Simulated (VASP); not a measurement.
# MgO: on-the-fly training of a machine-learned force field

MgO, Fm-3m (no. 225), 32 atoms in the cell. LDA, machine-learned force field (on-the-fly training); PAW potentials Mg, O (LDA set).

Atoms in the training cell: 32; Temperature the field is meant for (K): 300; Ensemble of the training: NpT, Langevin, temperature ramp.

## Input

INCAR:
```
SYSTEM = MgO
PREC     = Normal         ! precision mode
ENCUT    = 520            ! plane-wave cutoff, eV
EDIFF    = 1E-6           ! SCF threshold, eV
ISMEAR   = 0              ! smearing method
SIGMA    = 0.05           ! smearing width, eV
ALGO     = Normal         ! electronic algorithm
LREAL    = Auto         
LASPH    = .TRUE.         ! aspherical terms in the spheres
NELM     = 80             ! most SCF steps
NELMIN   = 4            
LWAVE    = .FALSE.        ! write WAVECAR
LCHARG   = .FALSE.        ! write CHGCAR
GGA      = CA             ! functional
KPAR     = 4            
IBRION   = 0              ! ionic algorithm
NSW      = 6000           ! ionic steps
POTIM    = 1.5            ! step
TEBEG    = 90           
TEEND    = 390          
ISYM     = 0            
MDALGO   = 3            
LANGEVIN_GAMMA= 10 10        
ISIF     = 3              ! what is computed and relaxed
RANDOM_SEED= 405719 0 0   
LANGEVIN_GAMMA_L= 5            
PMASS    = 100          
ML_LMLFF = .TRUE.       
ML_MODE  = train        
NWRITE   = 0            
ML_MCONF = 600          
ML_MB    = 1200          
```

KPOINTS:
```
k-points
0
Monkhorst-Pack
  2 2 2
```

POSCAR:
```
MgO
1.0
   -4.194002785400      4.194002785400      4.194002785400
    4.194002785400     -4.194002785400      4.194002785400
    4.194002785400      4.194002785400     -4.194002785400
Mg O
16 16
Direct
   -0.011249782355      0.242487179186      0.734790493500
    0.008910959259      0.503792212341      0.511133696258
   -0.000257757945      0.751402706151      0.240433284781
    0.243129046851      0.002871631705      0.763644853733
    0.012896282776     -0.005403306604      0.004590511140
    0.241080677124      0.229289278305      0.487011231550
    0.241406878419      0.490396276295      0.242007917201
    0.495332497878      0.749742111847      0.753507097087
    0.244183351042      0.741177505539      0.008866182478
    0.491746052829     -0.003075000470      0.491148235618
    0.499877000461      0.240505696665      0.240924695922
    0.739670129639      0.494989072846      0.740327157668
    0.491914003841      0.493801555124     -0.017500257676
    0.763497013619      0.747190543482      0.500435952238
    0.744065899805     -0.022171182128      0.237656032354
    0.736088723147      0.236013081048      0.000548563389
    0.505051573901      0.755211570273      0.246500627824
    0.497418235869     -0.016312003265     -0.003171706836
    0.504350913566      0.257993130573      0.741618288391
    0.771986028903      0.508656142169      0.271458824108
    0.501674328933      0.501705157650      0.512057757443
    0.756822871739      0.746662525737      0.009158509090
    0.754205955951      0.005708265337      0.751198683545
    0.000643916167      0.249123553420      0.246299926415
    0.750220388244      0.257144531605      0.494549720302
   -0.017765419843      0.481538116675     -0.017879793254
   -0.009525349521      0.749970929207      0.754337364144
    0.245467030728     -0.015671392001      0.244886339185
   -0.004168199411     -0.017659401271      0.495292670168
    0.246766118691      0.244508061461     -0.002354788787
    0.255878961378      0.495915681438      0.759189404036
    0.235396920843      0.739527379804      0.477853713821
```

Commands:
```
cat potpaw_LDA.64/Mg/POTCAR potpaw_LDA.64/O/POTCAR > POTCAR
# POSCAR: the crystal's sites, moved at random by about 0.06 A along each axis
mpirun -np 4 vasp_std > vasp.out
cp ML_ABN ../ML_AB.train
cp ML_FFN ../ML_FF.train
```

## Result

- MD steps with a DFT calculation: 62
- MD steps: 6000
- Force error on the training data while learning (meV/Å): 6.8
- Energy error on the training data while learning (meV/atom): 0.041
- Last threshold of the force error (eV/Å): 0.0033

Errors on the training data as learning went on:

| MD step | Energy (meV/atom) | Forces (meV/Å) | Stress (kbar) |
|---|---|---|---|
| 1 | 0.109 | 24.7 | 49.61 |
| 3 | 0.019 | 28.3 | 0.04 |
| 5 | 0.013 | 16.3 | 0.04 |
| 7 | 0.022 | 12.0 | 0.04 |
| 9 | 0.041 | 12.4 | 0.07 |
| 15 | 0.024 | 8.3 | 0.06 |
| 18 | 0.020 | 7.6 | 0.09 |
| 1422 | 0.051 | 15.5 | 0.55 |
| 1888 | 0.050 | 12.6 | 0.46 |
| 2610 | 0.046 | 9.9 | 0.36 |
| 3586 | 0.038 | 6.6 | 0.26 |
| 5579 | 0.040 | 6.5 | 0.27 |

DFT calculations in each fifth of the run: 17, 20, 12, 1, 12.

ML_LOGFILE:
```
ML_LOGFILE 0.2.5

* MEMORY INFORMATION ********************

Estimated memory consumption for ML force field generation (MB):

Persistent allocations for force field  :    414.4
|
|-- CMAT for basis  :     52.4
|-- SINV for basis  :     13.1
|-- FMAT for basis  :    316.5
|-- DESC for basis  :      5.9
|-- DESC product matrix  :      6.6

Persistent allocations for ab initio data     :      1.7
|
|-- Ab initio data  :      1.7
|-- Ab initio data (new)  :      0.1

Temporary allocations for sparsification  :    161.6
|
|-- SVD matrices  :    161.5

Other temporary allocations  :     47.9
|
|-- Descriptors  :      8.4
|-- Regression  :     30.3
|-- Prediction  :      9.3

Total memory consumption  :    638.8

********************

* MACHINE LEARNING SETTINGS ********************

General settings
------------------------------------------------------------
Machine learning operation mode in strings (supertag)  :         train (I) ML_MODE
Machine learning operation mode  :             0     ML_ISTART
Machine learning force field type  :        kernel     ML_TYPE
Controls the verbosity of the output at each MD step when machine learning is used  :             1     ML_OUTPUT_MODE
[... 432 lines left out ...]

Program part                                         system clock (sec)       cpu time (sec)
---------------------------------------------------|--------------------|-------------------
Setup (file I/O, parameters,...)                   |              0.319 |              0.304
Descriptor and design matrix                       |             14.335 |             14.128
Sparsification of configurations                   |              0.357 |              0.353
Regression                                         |              0.918 |              0.907
Prediction                                         |            218.734 |            215.193
---------------------------------------------------|--------------------|-------------------
TOTAL                                              |            234.662 |            230.885

********************
```

Limits: These errors are on the data that the field was fitted to, not on fresh structures.

VASP 6.6.1 took 1193 s on 4 cores (AMD EPYC 9R45 (Zen 5)), a shared host.
